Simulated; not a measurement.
All numbers below come from an electronic-structure code, DFT PBE, scalar-relativistic, plane waves, PAW. Settings: cutoff 420 eV, Γ-centred meshes spaced at most about 0.3 Å⁻¹, and about 0.25 Å⁻¹ or finer for metals (2π included), Gaussian smearing. No spin polarisation.

Each guess is relaxed in cell and atoms at zero pressure, on a coarse mesh first where it starts far from rest and then on a converged one. The steps can't lower the symmetry of the start, but it can rise. Energies are static (0 K, no zero-point motion).

Two unrelaxed guesses for Zr2SiC2:

Guess 1.

```
CELL_PARAMETERS angstrom
4.07968 0.00000 0.00000
-2.03984 3.53310 0.00000
0.00000 0.00000 5.84598
ATOMIC_POSITIONS crystal
Zr 0.33333 0.66667 0.49228
Zr 0.66667 0.33333 0.50772
Si 0.00000 0.00000 0.50000
C 0.00000 0.00000 0.72933
C 0.00000 0.00000 0.27067
```

Guess 2.

```
CELL_PARAMETERS angstrom
-2.02682 2.02682 4.70891
2.02682 -2.02682 4.70891
2.02682 2.02682 -4.70891
ATOMIC_POSITIONS crystal
Zr 0.62354 0.62354 0.00000
Zr 0.37646 0.37646 0.00000
Si 0.00000 0.00000 0.00000
C 0.25000 0.75000 0.50000
C 0.75000 0.25000 0.50000
```

Question: Which guess leads to the lower structure, and by how much?

Answer: Guess 1 ends lower, by 93 meV/atom. Guess 1: P-3m1 at 16.9 Å³/atom → P-3m1 at 16.6 Å³/atom; Guess 2: I4/mmm at 15.5 Å³/atom → I4/mmm at 16.6 Å³/atom. The shortest distance is 1.98 Å (Si–C) in the end of guess 1 and 2.18 Å (Zr–C) in the end of guess 2. End of guess 1. Conventional cell: a = 3.790 Å, c = 6.676 Å. Zr is surrounded by 3 C at 2.21 Å and 3 Si at 2.75 Å; around Si lie 2 C at 1.98 Å and 6 Zr at 2.75 Å; C has 1 Si at 1.98 Å and 3 Zr at 2.21 Å. End of guess 2. Conventional cell: a = 4.058 Å, c = 10.066 Å. Zr is surrounded by 4 C at 2.18 Å, 5 Zr at 3.29–3.42 Å and 5 Si at 3.32–3.34 Å; Si is surrounded by 8 C at 3.23 Å and 10 Zr at 3.32–3.34 Å; C has 4 Zr at 2.18 Å, 4 C at 2.87 Å and 4 Si at 3.23 Å.

Cells without such a test can be saddle points. Shaken at random and relaxed again, the end of guess 1 falls into a cell with space group P1 (No. 1), 0.46 eV/atom lower and the lowest form computed, so it is a saddle point or a shallow minimum. Even the lowest of the cells shown lies +0.16 eV/atom against the elements. Some types were kept out of the candidates beforehand, so the set may lack a known form.
